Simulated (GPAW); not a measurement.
Crystal: PdS2.

```
Pd S
1.0
     3.51405    0.00000    0.00000
    -1.75703    3.04326    0.00000
     0.00000    0.00000    5.66889
Pd S
1 2
Direct
  0.00000 0.00000 0.00000
  0.33333 0.66667 0.25200
  0.66667 0.33333 0.74800
```

The cell comes from a database or a generator and needn't be the stable form of this composition.

Base run:

- Program: GPAW 26.7.0
- Functional: r2SCAN
- Potentials or basis: GPAW PAW data sets (gpaw-data 1.2.1)
- Cutoff: 600 eV
- Basis: pw
- k mesh: 6 × 6 × 4
- Occupations: gaussian, width 0.05 eV
- Spin: collinear spin, ferromagnetic start
- Starting moments: [0.5, 0.0, 0.0] μB

Its results: pressure -8.2 GPa; largest force 1.578 eV/Å.

**Question.** The run is repeated on the same cell with these changes: moments at the start from [0.5, 0.0, 0.0] to [1.0, 0.0, 0.0]; fixed moment from none to 1 μB. What comes out?

**Answer.** Pressure -6.8 GPa; site moments Pd +0.26; S +0.23 μB; largest force 0.938 eV/Å.

Caveats: the PAW data sets were made with another functional, which shifts forces and pressure a little; the total moment is fixed, so each spin has its own Fermi level (some runs).

Run times: two timed runs behind this (r2SCAN single point; inputs of 3 atoms) took 2.6 min of wall time each, on one thread of Arm Neoverse V1. The hosts were shared with other jobs.
